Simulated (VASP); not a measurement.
# SnGe7 (Amm2) in VASP: notebook, part 2 of 2

VASP 6.6.1.

## 3. Band structure, PBEsol, spin-orbit coupling, no magnetisation

File INCAR:

```
PREC     = Accurate       # precision mode
ENCUT    = 520            # plane-wave cutoff, eV
EDIFF    = 1E-7           # SCF threshold, eV
ISMEAR   = 0              # smearing method
SIGMA    = 0.03           # smearing width, eV
LREAL    = False          # projectors in reciprocal space
LASPH    = True           # aspherical terms in the spheres
NELM     = 80             # most SCF steps
ALGO     = Normal         # electronic algorithm
ISIF     = 2              # what is computed and relaxed
LWAVE    = False          # write WAVECAR
LCHARG   = False          # write CHGCAR
LNONCOLLINEAR= True           # non-collinear magnetism
MAGMOM   = 0 0 0 0 0 0 0 0 0 0 0 0 0 0 0 0 0 0 0 0 0 0 0 0 0 0 0 0 0 0 0 0 0 0 0 0 0 0 0 0 0 0 0 0 0 0 0 0 # initial moments
LORBIT   = 11             # projections on sites
LSORBIT  = True           # spin-orbit coupling
GGA_COMPAT= False        
GGA      = PS             # functional
NBANDS   = 252            # bands
KPAR     = 4
```

File KPOINTS:

```
regular mesh
0
Gamma
  4 4 4
```

File POSCAR:

```
SnGe7                                   
1.0
   -0.0063261107      5.7871292874     -5.8003695442
    5.7808031767      5.7808031767      0.0000000000
    5.7871292874     -0.0063261107     -5.8003695442
  Sn              Ge            
     2    14
Direct
     0.5003662318305058    0.9996337681694942    0.5003662318305058
     0.5003662318305058    0.4996337681694942    0.5003662318305058
     0.0003513480525039    0.0000246590477528    0.4995993338519976
     0.0003513480525039    0.5000246590477527    0.4995993338519976
     0.4995993338519976    0.0000246590477528    0.0003513480525039
     0.4995993338519976    0.5000246590477527    0.0003513480525039
     0.0005399913318569    0.9994600086681432    0.0005399913318569
     0.0005399913318569    0.4994600086681431    0.0005399913318569
     0.3653837923231977    0.3846162076768023    0.3653837923231977
     0.3653837923231977    0.8846162076768024    0.3653837923231977
     0.8883275263375265    0.3708155377447801    0.3700413981729062
     0.8883275263375265    0.8708155377447802    0.3700413981729062
     0.3700413981729062    0.3708155377447801    0.8883275263375265
     0.3700413981729062    0.8708155377447802    0.8883275263375265
     0.8753903780994983    0.3746096219005015    0.8753903780994983
     0.8753903780994983    0.8746096219005017    0.8753903780994983
```

File KPOINTS_OPT:

```
explicit points
6
Reciprocal
 0.0000000000  0.0000000000  0.0000000000 1
 0.3750000000  0.3750000000  0.7500000000 1
 0.5000000000  0.5000000000  0.5000000000 1
 0.6250000000  0.2500000000  0.6250000000 1
 0.5000000000  0.2500000000  0.7500000000 1
 0.5000000000  0.0000000000  0.5000000000 1
```

Potentials or basis: VASP PAW PBE potentials, release 64 (Sn_d, Ge_d).

The run is started by

```
$ cat potpaw_PBE.64/Sn_d/POTCAR potpaw_PBE.64/Ge_d/POTCAR > POTCAR
$ mpirun -np 4 vasp_ncl > vasp.out
```

OUTCAR:

```text
PREC = Accurate
   ENCUT = 520
   EDIFF = 1E-7
   ISMEAR = 0
   LREAL = False
   LASPH = True
   NELM = 80
   ISIF = 2
   LNONCOLLINEAR = True
   LORBIT = 11
   LSORBIT = True
   GGA = PS

 ion  position               nearest neighbor table
   1  0.500  1.000  0.500-   9 2.57  10 2.57  12 2.60  14 2.60
   2  0.500  0.500  0.500-   9 2.57  10 2.57  11 2.60  13 2.60
   3  0.000  0.000  0.500-  10 2.44  11 2.48  12 2.48  16 2.51
   4  0.000  0.500  0.500-   9 2.44  12 2.48  11 2.48  15 2.51
   5  0.500  0.000  0.000-  10 2.44  13 2.48  14 2.48  16 2.51
   6  0.500  0.500  0.000-   9 2.44  14 2.48  13 2.48  15 2.51
[... 8 lines left out ...]
  15  0.875  0.375  0.875-   8 2.51   7 2.51   4 2.51   6 2.51
  16  0.875  0.875  0.875-   7 2.51   8 2.51   3 2.51   5 2.51

  LATTYP: Found a body centered orthorhombic cell.
 ALAT       =     8.1752902539
 B/A-ratio  =     1.0021886615
 C/A-ratio  =     1.4190002713

  Lattice vectors:

 A1 = (   5.7871292874,  -0.0063261107,   5.8003695442)
 A2 = (  -5.7871292874,   0.0063261107,   5.8003695442)
 A3 = (   0.0063261107,  -5.7871292874,  -5.8003695442)

Analysis of symmetry for initial positions (statically):
=====================================================================
 Subroutine PRICEL returns following result:

  LATTYP: Found a base centered orthorhombic cell.
 ALAT       =     8.1931831970
 B/A-ratio  =     1.4159013426
 C/A-ratio  =     0.4989080591

  Lattice vectors:

 A1 = (   2.8967276990,  -2.8967276990,   5.8003695442)
 A2 = (   2.8967276990,  -2.8967276991,  -5.8003695442)
 A3 = (   2.8904015884,   2.8904015884,   0.0000000000)

   2 primitive cells build up your supercell.

 Routine SETGRP: Setting up the symmetry group for a
 body centered orthorhombic supercell.

 Subroutine GETGRP returns: Found  4 space group operations
 (whereof  4 operations were pure point group operations)
 out of a pool of  8 trial point group operations.

The static configuration has the point symmetry C_2v.

Analysis of symmetry for dynamics (positions and initial velocities):
=====================================================================
 Subroutine PRICEL returns following result:

  LATTYP: Found a base centered orthorhombic cell.
 ALAT       =     8.1931831970
 B/A-ratio  =     1.4159013426
 C/A-ratio  =     0.4989080591

  Lattice vectors:

 A1 = (   2.8967276990,  -2.8967276990,   5.8003695442)
 A2 = (   2.8967276990,  -2.8967276991,  -5.8003695442)
 A3 = (   2.8904015884,   2.8904015884,   0.0000000000)

   2 primitive cells build up your supercell.

 Routine SETGRP: Setting up the symmetry group for a
 body centered orthorhombic supercell.

 Subroutine GETGRP returns: Found  4 space group operations
 (whereof  4 operations were pure point group operations)
 out of a pool of  8 trial point group operations.

The dynamic configuration has the point symmetry C_2v.

Analysis of structural, dynamic, and magnetic symmetry:
=====================================================================
 Subroutine PRICEL returns following result:

  LATTYP: Found a base centered orthorhombic cell.
 ALAT       =     8.1931831970
 B/A-ratio  =     1.4159013426
 C/A-ratio  =     0.4989080591

  Lattice vectors:

 A1 = (   2.8967276990,  -2.8967276990,   5.8003695442)
 A2 = (   2.8967276990,  -2.8967276991,  -5.8003695442)
 A3 = (   2.8904015884,   2.8904015884,   0.0000000000)

   2 primitive cells build up your supercell.

 Routine SETGRP: Setting up the symmetry group for a
 body centered orthorhombic supercell.

 Subroutine GETGRP returns: Found  4 space group operations
 (whereof  4 operations were pure point group operations)
 out of a pool of  8 trial point group operations.

The overall configuration has the point symmetry C_2v.

 Subroutine INISYM returns: Found  4 space group operations
 (whereof  4 operations are pure point group operations),
 and found     2 'primitive' translations

----------------------------------------------------------------------------------------

                                     Primitive cell

  volume of cell :     194.2592

  direct lattice vectors                    reciprocal lattice vectors
     2.896727699 -2.896727699  5.800369544     0.086304281 -0.086304281  0.086201404
     2.896727699 -2.896727699 -5.800369544     0.086304281 -0.086304281 -0.086201404
     2.890401588  2.890401588  0.000000000     0.172986343  0.172986343 -0.000000000

  length of vectors
     7.101151285  7.101151285  4.087645127     0.149424027  0.149424027  0.244639632

  position of ions in fractional coordinates (direct lattice)
     0.499633768  0.500366232  0.000000000
     0.999648652  0.499599334  0.500000000
     0.500400666  0.000351348  0.500000000
     0.999460009  0.000539991  0.000000000
     0.634616208  0.365383792  0.500000000
     0.111672474  0.370041398  0.000000000
     0.629958602  0.888327526  0.000000000
     0.124609622  0.875390378  0.500000000

  ion indices of the primitive-cell ions
   primitive index   ion index
                 1           1
                 2           3
                 3           5
                 4           7
                 5          10
                 6          12
                 7          14
                 8          16

----------------------------------------------------------------------------------------

 KPOINTS: regular mesh

Automatic generation of k-mesh.
 Grid dimensions read from file:
 generate k-points for:    4    4    4

 Generating k-lattice:

  Cartesian coordinates                     Fractional coordinates (reciprocal lattice)
    -0.021576070  0.021576070 -0.021550351     0.250000000  0.000000000  0.000000000
     0.021623293  0.021623293  0.021550351     0.000000000  0.250000000  0.000000000
     0.021576070 -0.021576070 -0.021550351     0.000000000  0.000000000  0.250000000

  Length of vectors
     0.037356007  0.037410576  0.037356007

  Shift w.r.t. Gamma in fractional coordinates (k-lattice)
     0.000000000  0.000000000  0.000000000

 Subroutine IBZKPT returns following result:
 ===========================================

 Found     26 irreducible k-points:

 Following reciprocal coordinates:
            Coordinates               Weight
  0.000000  0.000000  0.000000      1.000000
  0.250000  0.000000  0.000000      2.000000
 -0.250000  0.000000  0.000000      2.000000
  0.500000  0.000000  0.000000      2.000000
  0.000000  0.250000  0.000000      2.000000
  0.000000 -0.250000  0.000000      2.000000
[... 16 lines left out ...]
  0.250000 -0.250000  0.250000      2.000000
 -0.250000  0.250000 -0.250000      2.000000
 [... further k-points ...]
   k-points           NKPTS =     26   k-points in BZ     NKDIM =     26   number of bands    NBANDS=    252
   number of dos      NEDOS =    301   number of ions     NIONS =     16
   total plane-waves  NPLWV = 262144
   dimension x,y,z NGX =    64 NGY =   64 NGZ =   64
   dimension x,y,z NGXF=   128 NGYF=  128 NGZF=  128
   ions per type =               2  14
   NGX,Y,Z   is equivalent  to a cutoff of  12.99, 13.01, 12.99 a.u.
   NGXF,Y,Z  is equivalent  to a cutoff of  25.97, 26.03, 25.97 a.u.
 SYSTEM =  unknown system
   PREC   = accura    normal or accurate (medium, high low for compatibility)
   ISTART =      0    job   : 0-new  1-cont  2-samecut
   ICHARG =      2    charge: 1-file 2-atom 10-const
   ISPIN  =      1    spin polarized calculation?
   LNONCOLLINEAR =      T non collinear calculations
   LSORBIT =      T    spin-orbit coupling
   LASPH  =      T    aspherical Exc in radial PAW
   ENCUT  =  520.0 eV  38.22 Ry    6.18 a.u.  15.23 15.20 15.23*2*pi/ulx,y,z
   NELM   =     80;   NELMIN=  2; NELMDL= -5     # of ELM steps
   EDIFF  = 0.1E-06   stopping-criterion for ELM
   LREAL  =      F    real-space projection
   EDIFFG = 0.1E-05   stopping-criterion for IOM
   NSW    =      0    number of steps for IOM
   IBRION =     -1    ionic relax: 0-MD 1-quasi-New 2-CG
   NFREE  =      0    steps in history (QN), initial steepest desc. (CG)
   ISIF   =      2    stress and relaxation
   ISYM   =      2    0-nonsym 1-usesym 2-fastsym
   POTIM  = 0.5000    time-step for ionic-motion
   TEBEG  =    0.0;   TEEND  =   0.0 temperature during run
   PSTRESS=    0.0 pullay stress
   NELECT =     224.0000    total number of electrons
   NUPDOWN=      -1.0000    fix difference up-down
   EMIN   =  10.00;   EMAX   =-10.00  energy-range for DOS
   EFERMI =   0.00;   METHOD = LEGACY
   ISMEAR =     0;   SIGMA  =   0.03  broadening in eV -4-tet -1-fermi 0-gaus
   EFERMI_NEDOS =   21; number of points for ismear=-14 and -15
   IALGO  =     38    algorithm
   IMIX   =      4    mixing-type and parameters
     AMIX     =   0.40;   BMIX     =  1.00
     AMIX_MAG =   1.60;   BMIX_MAG =  1.00
  volume/ion in A,a.u.               =      24.28       163.87
  Fermi-wavevector in a.u.,A,eV,Ry     =   1.362554  2.574853 25.259936  1.856553
  Thomas-Fermi vector in A             =   2.489033
   LORBIT       =     11    0 simple, 1 ext, 2 COOP (PROOUT), +10 PAW based schemes
   GGA     = PS    functional components
   LHFCALC =     F    Hartree Fock is set to
   AEXX    =    0.0000 exact exchange contribution
   IVDW    =     0    specifies the selected vdW correction
   LEPSILON=     F    determine dielectric tensor
   LRPA    =     F    only Hartree local field effects (RPA)
 Gauss-broadening in eV      SIGMA  =   0.03
  energy-cutoff  :      520.00
  volume of cell :      388.52
 maximum number of plane-waves:     20964
 NGX is ok and might be reduce to    64
   NGX = 31   NGY = 31   NGZ = 31

 number of electron     223.9999967 magnetization       0.0000000      0.0000000      0.0000000

 number of electron     223.9999967 magnetization      -0.0000000      0.0000000      0.0000000

 number of electron     223.9999967 magnetization       0.0000000     -0.0000000     -0.0000000

 number of electron     223.9999967 magnetization      -0.0000000     -0.0000000     -0.0000000

 Free energy of the ion-electron system (eV)
  ---------------------------------------------------
  ext. energy  EPLUGINS =         0.00000000
  ---------------------------------------------------
  free energy    TOTEN  =       -77.21977375 eV

  energy without entropy =      -77.21891197  energy(sigma->0) =      -77.21934286

 E-fermi :   4.8099     XC(G=0):  -9.9136

 val. band max:        4.7959828493   @ k =  -0.2500   0.0000   0.0000
 cond. band min:       4.9033741022   @ k =  -0.2500   0.0000   0.0000
 fundamental gap:      0.1073912529
 Fermi energy:         4.8099335702

 k-point     1 :       0.0000    0.0000    0.0000
  band No.  band energies     occupation
      1     -20.2340      1.00000
      2     -20.2340      1.00000
      3     -20.2303      1.00000
      4     -20.2303      1.00000
      5     -20.2270      1.00000
      6     -20.2270      1.00000
[... 5492 lines left out ...]
      2     -20.2332      1.00000
      3     -20.2320      1.00000
      4     -20.2302      1.00000
      5     -20.2278      1.00000
      6     -20.2262      1.00000
[... 25 lines left out ...]
     32     -20.1473      1.00000
     33     -20.0761      1.00000
     34
```

It took 47 min on 4 MPI ranks of AMD EPYC 9R45 (Zen 5), shared host; peak memory 5.5 GiB.

What came out:

| Quantity | Value |
| --- | --- |
| Free energy | -77.2198 eV |
| Pressure | -0.1 GPa |
| Largest force | 0.016 eV/Å |
| Valence electrons inside the program's atomic spheres | Sn 12.46; Ge 12.37, 12.36, 12.43, 12.38, 12.33 |

Forces on the atoms (eV/Å):
```
Sn   0.000  0.000  0.011
Sn   0.000  0.000  0.011
Ge   0.003 -0.003  0.011
Ge   0.003 -0.003  0.011
Ge  -0.003  0.003  0.011
Ge  -0.003  0.003  0.011
Ge   0.000  0.000  0.002
Ge   0.000  0.000  0.002
Ge   0.000  0.000 -0.008
Ge   0.000  0.000 -0.008
Ge  -0.002  0.002 -0.006
Ge  -0.002  0.002 -0.006
Ge   0.002 -0.002 -0.006
Ge   0.002 -0.002 -0.006
Ge   0.000  0.000 -0.016
Ge   0.000  0.000 -0.016
```

Caveat: the PAW data sets were made with another functional, which shifts forces and pressure a little.
